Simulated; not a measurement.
**Structure search for Sc3Cu**

Theory: DFT PBE, scalar-relativistic, plane waves, PAW. All cells share a 420 eV cutoff and Γ-centred k meshes spaced at most about 0.3 Å⁻¹ (about 0.25 or finer for metals, 2π included). No spin polarisation.

Formation energies are uncorrected and refer to the elements' standard structures at the same level.

All energies are static (0 K, no zero-point motion). Only the structures computed here compete, so a lower one can exist.

Invented guesses were relaxed alike, and ends that match in structure were merged. ΔE counts from the first row. Coordination counts all near atoms (those within 1.25 times the shortest distance at each site; a plus sign parts nearer from farther groups; a slash parts the counts of unlike sites). The ends were matched against large subsets of the Crystallography Open Database and the Materials Project, so a missing match doesn't prove that a structure is unreported.

```csv
#,reached from,type and space group,atoms,Å³/atom,coordination,ΔE (meV/atom),gap on mesh (eV),in databases
1,random cell,P-6m2 (No. 187),4,21.9,"Sc 12/3+9, Cu 6+6",0,0.00,no match
2,GdPb3 type (Pm-3m),"Cu3Au (L1_2), Pm-3m (No. 221)",4,20.5,"Sc 12, Cu 12",25,0.00,no match
3,random cell,"BiF3 (D0_3), Fm-3m (No. 225)",4,20.5,"Sc 8+6, Cu 8+6",99,0.00,no match
4,random cell,P6/mmm (No. 191),4,21.8,"Sc 8, Cu 8",488,0.00,no match
```

The lowest: Space group P-6m2 (No. 187), hexagonal, a = 3.331 Å, c = 9.125 Å. Sc on a site of symmetry 3m is surrounded by 3 Cu at 2.74 Å and 9 Sc at 3.25–3.33 Å; around Sc on a site of symmetry -6m2 lie 12 Sc at 3.25–3.33 Å; around Cu lie 6 Sc at 2.74 Å and 6 Cu at 3.33 Å. Its energy over the elements is +0.01 eV/atom. The formation energy is too near zero to say whether this cell lies below the elements. An observed structure of this formula, if there is one, may be missing.

```
Sc Cu
1.0
     3.33143    0.00000    0.00000
    -1.66572    2.88511    0.00000
     0.00000    0.00000    9.12465
Sc Cu
3 1
Direct
  0.66667 0.33333 0.21337
  0.66667 0.33333 0.78663
  0.33333 0.66667 0.50000
  0.00000 0.00000 0.00000
```

The second: Space group Pm-3m (No. 221), cubic, a = 4.345 Å. Sc is surrounded by 4 Cu at 3.07 Å and 8 Sc at 3.07 Å; Cu has 12 Sc at 3.07 Å. Counting all near atoms, the first has Sc 12/3+9, Cu 6+6 and the second has Sc 12, Cu 12. Shaken at random and relaxed again, row 2 came back. Cells without such a test can be saddle points. Some types were kept out of the candidates beforehand, so the set may lack a known form.
